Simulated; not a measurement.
Elements on the sites of an ideal zinc blende lattice, at a guessed lattice constant:

```
CELL_PARAMETERS angstrom
2.77705 2.77705 5.55411
-2.77705 -2.77705 5.55411
8.33116 -5.55411 2.77705
ATOMIC_POSITIONS crystal
Al 0.40000 0.00000 0.20000
Al 0.30000 0.50000 0.40000
Al 0.80000 0.00000 0.40000
Al 0.70000 0.50000 0.60000
Al 0.90000 0.50000 0.20000
Ga 0.20000 0.00000 0.60000
Ga 0.10000 0.50000 0.80000
Ga 0.60000 0.00000 0.80000
Ga 0.00000 0.00000 0.00000
Ga 0.50000 0.50000 0.00000
As 0.57500 0.87500 0.60000
As 0.47500 0.37500 0.80000
As 0.97500 0.87500 0.80000
As 0.37500 0.87500 0.00000
As 0.77500 0.87500 0.20000
As 0.67500 0.37500 0.40000
As 0.17500 0.87500 0.40000
As 0.07500 0.37500 0.60000
As 0.87500 0.37500 0.00000
As 0.27500 0.37500 0.20000
```

Cell and atoms were relaxed without symmetry on coarser meshes and computed once more. Method: DFT PBE, scalar-relativistic, plane waves, PAW.

Cutoff 420 eV; k points 4×4×3 on the computed 20-atom cell (Γ-centred); Gaussian smearing, width 0.02 eV; no spin polarisation.

The relaxation ran on 2×2×2 (shifted) and then 3×3×2 k points with a smearing of 0.1 eV, from sites shaken by 0.02 Å.

Task: What does the relaxation give?

Result: A volume of 23.59 Å³/atom and a gap on the mesh of 0.89 eV. It lies 0.42 eV/atom below the elements' standard states (static lattices, no corrections for gases). The atoms leave their sites by 0.01 Å (root mean square) and 0.01 Å at most, and the cell stretches by up to 0.2 % at fixed volume.

```yaml
crystal:
  lattice:
    - [2.86341, 2.86311, 5.74603]
    - [-2.86536, -2.86540, 5.74817]
    - [8.59599, -5.73239, 2.87322]
  atoms:
    - { symbol: Al, position: [0.40014, 0.99914, 0.20024] }
    - { symbol: Al, position: [0.30060, 0.49895, 0.39975] }
    - { symbol: Al, position: [0.80015, 0.99941, 0.39976] }
    - { symbol: Al, position: [0.70008, 0.49886, 0.59958] }
    - { symbol: Al, position: [0.90008, 0.49909, 0.20032] }
    - { symbol: Ga, position: [0.19994, 0.99896, 0.59991] }
    - { symbol: Ga, position: [0.10009, 0.49836, 0.79991] }
    - { symbol: Ga, position: [0.59946, 0.99896, 0.79985] }
    - { symbol: Ga, position: [0.00001, 0.99889, 0.99994] }
    - { symbol: Ga, position: [0.49988, 0.49874, 0.99985] }
    - { symbol: As, position: [0.57631, 0.87324, 0.59916] }
    - { symbol: As, position: [0.47605, 0.37436, 0.79934] }
    - { symbol: As, position: [0.97519, 0.87381, 0.80000] }
    - { symbol: As, position: [0.37549, 0.87423, 0.00061] }
    - { symbol: As, position: [0.77457, 0.87354, 0.20066] }
    - { symbol: As, position: [0.67529, 0.37393, 0.39984] }
    - { symbol: As, position: [0.17512, 0.87347, 0.39933] }
    - { symbol: As, position: [0.07493, 0.37468, 0.59921] }
    - { symbol: As, position: [0.87534, 0.37446, 0.00069] }
    - { symbol: As, position: [0.27465, 0.37351, 0.20064] }
```

An odd mesh misses points on the zone edge, so a gap read on it can be too wide.

Cost: 2 runs of about 7.7 core-minutes in all (earlier runs that led there not counted), on Arm Neoverse V2 (shared hosts).